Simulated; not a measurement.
Geometry optimisation: input, command and trajectory.

```yaml
crystal:
  lattice:
    - [2.3577999639, 1.3612764439, 5.451599634]
    - [-2.3577999639, 1.3612764439, 5.451599634]
    - [0.0, -2.7225528877, 5.451599634]
  atoms:
    - { symbol: Ca, position: [0.0, 0.0, 0.0] }
    - { symbol: Ca, position: [0.5, 0.5, 0.5] }
    - { symbol: H, position: [0.512, 0.988, 0.25] }
    - { symbol: H, position: [0.25, 0.512, 0.988] }
    - { symbol: H, position: [0.988, 0.25, 0.512] }
    - { symbol: H, position: [0.488, 0.012, 0.75] }
    - { symbol: H, position: [0.75, 0.488, 0.012] }
    - { symbol: H, position: [0.012, 0.75, 0.488] }
    - { symbol: Pd, position: [0.25, 0.25, 0.25] }
    - { symbol: Pd, position: [0.75, 0.75, 0.75] }
basis:
  ecutwfc: 420
kpoints:
  mp_grid: { grid: [6, 6, 6] }
hamiltonian:
  xc: pbe
scf:
  occupations: { method: gaussian, width: 0.1 }
  lower_state_search: "off"
output:
  forces: true
  stress: true
  eigenvalues: true
relax:
  adjacent_minimum: "off"
  f_tol: 0.04
  max_steps: 70
  cell: { stress_tol: 0.4 }
```

```bash
dft run input.yaml --threads 1 --pin off --max-ram 2560MiB --backend cpu --events-out ev --progress --plain --runs-dir out
```

Level of theory: DFT PBE, scalar-relativistic, plane waves, PAW.

Of 14 frames 10 are shown, positions in Å and forces in eV/Å; the SCF threshold varies from step to step. Steps run on the plane waves of an earlier cell, with a Pulay correction in the pressure. The basis is chosen afresh for the last frame, the zero of the energies, and at times for earlier ones too; energy and pressure can step there, also at an unchanged geometry. Here that happened at step 11 (-9 meV/atom, 0.8 GPa); frames between the last choice of the basis and such a step carry an error that grows, as the cell changes, to that size.

```xyz
10
Lattice="2.3578 1.3613 5.4516 -2.3578 1.3613 5.4516 0.0000 -2.7226 5.4516" Properties=species:S:1:pos:R:3:forces:R:3 pbc="T T T" step=1 free_energy_over_end_meV_per_atom=1304.48 pressure_GPa=60.33
Ca    0.0000    0.0000    0.0000    0.0000    0.0000    0.0000
Ca    0.0000    0.0000    8.1774    0.0000    0.0000    0.0000
H    -1.1223    1.3613    9.5403   13.0711    0.0000    0.0000
H    -0.6177   -1.6526    9.5403   -6.5355   11.3199    0.0000
H     1.7401    0.2913    9.5403   -6.5355  -11.3199    0.0000
H     1.1223   -1.3613    6.8145  -13.0711    0.0000    0.0000
H     0.6177    1.6526    6.8145    6.5355  -11.3199    0.0000
H    -1.7401   -0.2913    6.8145    6.5355   11.3199    0.0000
Pd    0.0000    0.0000    4.0887    0.0000    0.0000    0.0000
Pd    0.0000    0.0000   12.2661    0.0000    0.0000    0.0000
10
Lattice="2.4722 1.4273 5.5691 -2.4722 1.4273 5.5691 0.0000 -2.8546 5.5691" Properties=species:S:1:pos:R:3:forces:R:3 pbc="T T T" step=2 free_energy_over_end_meV_per_atom=311.42 pressure_GPa=21.28
Ca    0.0000    0.0000    0.0000    0.0000    0.0000    0.0000
Ca    0.0000    0.0000    8.3537    0.0000    0.0000    0.0000
H    -1.0455    1.4273    9.7460    4.3826    0.0000    0.0000
H    -0.7134   -1.6191    9.7460   -2.1913    3.7954    0.0000
H     1.7588    0.1917    9.7460   -2.1913   -3.7954    0.0000
H     1.0455   -1.4273    6.9614   -4.3826    0.0000    0.0000
H     0.7134    1.6191    6.9614    2.1913   -3.7954    0.0000
H    -1.7588   -0.1917    6.9614    2.1913    3.7954    0.0000
Pd    0.0000    0.0000    4.1768    0.0000    0.0000    0.0000
Pd    0.0000    0.0000   12.5305    0.0000    0.0000    0.0000
10
Lattice="2.5370 1.4648 5.6433 -2.5370 1.4648 5.6433 0.0000 -2.9295 5.6433" Properties=species:S:1:pos:R:3:forces:R:3 pbc="T T T" step=4 free_energy_over_end_meV_per_atom=34.75 pressure_GPa=4.25
Ca    0.0000    0.0000    0.0000    0.0000    0.0000    0.0000
Ca    0.0000    0.0000    8.4650    0.0000    0.0000    0.0000
H    -0.8981    1.4648    9.8759    0.3429    0.0000    0.0000
H    -0.8195   -1.5101    9.8759   -0.1714    0.2969    0.0000
H     1.7175    0.0454    9.8759   -0.1714   -0.2969    0.0000
H     0.8981   -1.4648    7.0542   -0.3429    0.0000    0.0000
H     0.8195    1.5101    7.0542    0.1714   -0.2969    0.0000
H    -1.7175   -0.0454    7.0542    0.1714    0.2969    0.0000
Pd    0.0000    0.0000    4.2325    0.0000    0.0000    0.0000
Pd    0.0000    0.0000   12.6975    0.0000    0.0000    0.0000
10
Lattice="2.6028 1.5027 5.7566 -2.6028 1.5027 5.7566 0.0000 -3.0054 5.7566" Properties=species:S:1:pos:R:3:forces:R:3 pbc="T T T" step=5 free_energy_over_end_meV_per_atom=25.56 pressure_GPa=-0.63
Ca    0.0000    0.0000    0.0000    0.0000    0.0000    0.0000
Ca    0.0000    0.0000    8.6349    0.0000    0.0000    0.0000
H    -0.9121    1.5027   10.0740   -0.0871    0.0000    0.0000
H    -0.8453   -1.5413   10.0740    0.0435   -0.0754    0.0000
H     1.7574    0.0385   10.0740    0.0435    0.0754    0.0000
H     0.9121   -1.5027    7.1957    0.0871    0.0000    0.0000
H     0.8453    1.5413    7.1957   -0.0435    0.0754    0.0000
H    -1.7574   -0.0385    7.1957   -0.0435   -0.0754    0.0000
Pd    0.0000    0.0000    4.3174    0.0000    0.0000    0.0000
Pd    0.0000    0.0000   12.9523    0.0000    0.0000    0.0000
10
Lattice="2.5200 1.4549 6.0990 -2.5200 1.4549 6.0990 0.0000 -2.9099 6.0990" Properties=species:S:1:pos:R:3:forces:R:3 pbc="T T T" step=7 free_energy_over_end_meV_per_atom=19.36 pressure_GPa=0.59
Ca    0.0000    0.0000    0.0000    0.0000    0.0000    0.0000
Ca    0.0000    0.0000    9.1485    0.0000    0.0000    0.0000
H    -0.8531    1.4549   10.6733    0.1394    0.0000    0.0000
H    -0.8334   -1.4663   10.6733   -0.0697    0.1207    0.0000
H     1.6866    0.0114   10.6733   -0.0697   -0.1207    0.0000
H     0.8531   -1.4549    7.6238   -0.1394    0.0000    0.0000
H     0.8334    1.4663    7.6238    0.0697   -0.1207    0.0000
H    -1.6866   -0.0114    7.6238    0.0697    0.1207    0.0000
Pd    0.0000    0.0000    4.5743    0.0000    0.0000    0.0000
Pd    0.0000    0.0000   13.7228    0.0000    0.0000    0.0000
10
Lattice="2.4642 1.4227 6.3652 -2.4642 1.4227 6.3652 0.0000 -2.8455 6.3652" Properties=species:S:1:pos:R:3:forces:R:3 pbc="T T T" step=8 free_energy_over_end_meV_per_atom=16.07 pressure_GPa=0.41
Ca    0.0000    0.0000    0.0000    0.0000    0.0000    0.0000
Ca    0.0000    0.0000    9.5478    0.0000    0.0000    0.0000
H    -0.8022    1.4227   11.1391    0.2021    0.0000    0.0000
H    -0.8310   -1.4061   11.1391   -0.1010    0.1750    0.0000
H     1.6332   -0.0167   11.1391   -0.1010   -0.1750    0.0000
H     0.8022   -1.4227    7.9565   -0.2021    0.0000    0.0000
H     0.8310    1.4061    7.9565    0.1010   -0.1750    0.0000
H    -1.6332    0.0167    7.9565    0.1010    0.1750    0.0000
Pd    0.0000    0.0000    4.7739    0.0000    0.0000    0.0000
Pd    0.0000    0.0000   14.3217    0.0000    0.0000    0.0000
10
Lattice="2.4467 1.4126 6.4119 -2.4467 1.4126 6.4119 0.0000 -2.8252 6.4119" Properties=species:S:1:pos:R:3:forces:R:3 pbc="T T T" step=10 free_energy_over_end_meV_per_atom=14.48 pressure_GPa=-0.08
Ca    0.0000    0.0000    0.0000    0.0000    0.0000    0.0000
Ca    0.0000    0.0000    9.6179    0.0000    0.0000    0.0000
H    -0.7647    1.4126   11.2209    0.0028    0.0000    0.0000
H    -0.8410   -1.3685   11.2209   -0.0014    0.0024    0.0000
H     1.6057   -0.0441   11.2209   -0.0014   -0.0024    0.0000
H     0.7647   -1.4126    8.0149   -0.0028    0.0000    0.0000
H     0.8410    1.3685    8.0149    0.0014   -0.0024    0.0000
H    -1.6057    0.0441    8.0149    0.0014    0.0024    0.0000
Pd    0.0000    0.0000    4.8090    0.0000    0.0000    0.0000
Pd    0.0000    0.0000   14.4269    0.0000    0.0000    0.0000
10
Lattice="2.4467 1.4126 6.4119 -2.4467 1.4126 6.4119 0.0000 -2.8252 6.4119" Properties=species:S:1:pos:R:3:forces:R:3 pbc="T T T" step=11 free_energy_over_end_meV_per_atom=5.20 pressure_GPa=0.75
Ca    0.0000    0.0000    0.0000    0.0000    0.0000    0.0000
Ca    0.0000    0.0000    9.6179    0.0000    0.0000    0.0000
H    -0.7647    1.4126   11.2209   -0.0010    0.0000    0.0000
H    -0.8410   -1.3685   11.2209    0.0005   -0.0008    0.0000
H     1.6057   -0.0441   11.2209    0.0005    0.0008    0.0000
H     0.7647   -1.4126    8.0149    0.0010    0.0000    0.0000
H     0.8410    1.3685    8.0149   -0.0005    0.0008    0.0000
H    -1.6057    0.0441    8.0149   -0.0005   -0.0008    0.0000
Pd    0.0000    0.0000    4.8090    0.0000    0.0000    0.0000
Pd    0.0000    0.0000   14.4269    0.0000    0.0000    0.0000
10
Lattice="2.3733 1.3702 6.8417 -2.3733 1.3702 6.8417 0.0000 -2.7405 6.8417" Properties=species:S:1:pos:R:3:forces:R:3 pbc="T T T" step=13 free_energy_over_end_meV_per_atom=0.20 pressure_GPa=0.03
Ca    0.0000    0.0000    0.0000    0.0000    0.0000    0.0000
Ca    0.0000    0.0000   10.2626    0.0000    0.0000    0.0000
H    -0.6884    1.3702   11.9730    0.0152    0.0000    0.0000
H    -0.8425   -1.2813   11.9730   -0.0076    0.0132    0.0000
H     1.5308   -0.0890   11.9730   -0.0076   -0.0132    0.0000
H     0.6884   -1.3702    8.5522   -0.0152    0.0000    0.0000
H     0.8425    1.2813    8.5522    0.0076   -0.0132    0.0000
H    -1.5308    0.0890    8.5522    0.0076    0.0132    0.0000
Pd    0.0000    0.0000    5.1313    0.0000    0.0000    0.0000
Pd    0.0000    0.0000   15.3939    0.0000    0.0000    0.0000
10
Lattice="2.3733 1.3702 6.8417 -2.3733 1.3702 6.8417 0.0000 -2.7405 6.8417" Properties=species:S:1:pos:R:3:forces:R:3 pbc="T T T" step=14 free_energy_over_end_meV_per_atom=0.00 pressure_GPa=0.05
Ca    0.0000    0.0000    0.0000    0.0000    0.0000    0.0000
Ca    0.0000    0.0000   10.2626    0.0000    0.0000    0.0000
H    -0.6884    1.3702   11.9730    0.0148    0.0000    0.0000
H    -0.8425   -1.2813   11.9730   -0.0074    0.0129    0.0000
H     1.5308   -0.0890   11.9730   -0.0074   -0.0129    0.0000
H     0.6884   -1.3702    8.5522   -0.0148    0.0000    0.0000
H     0.8425    1.2813    8.5522    0.0074   -0.0129    0.0000
H    -1.5308    0.0890    8.5522    0.0074    0.0129    0.0000
Pd    0.0000    0.0000    5.1313    0.0000    0.0000    0.0000
Pd    0.0000    0.0000   15.3939    0.0000    0.0000    0.0000
```

The start puts this composition into another compound's structure type, which needn't suit it. At the end the space group is R-3c (tolerance 0.05 Å).

It took 2 min on 1 thread of Arm Neoverse V2, with other jobs on the host, peak memory 0.49 GiB.

The k mesh is coarse.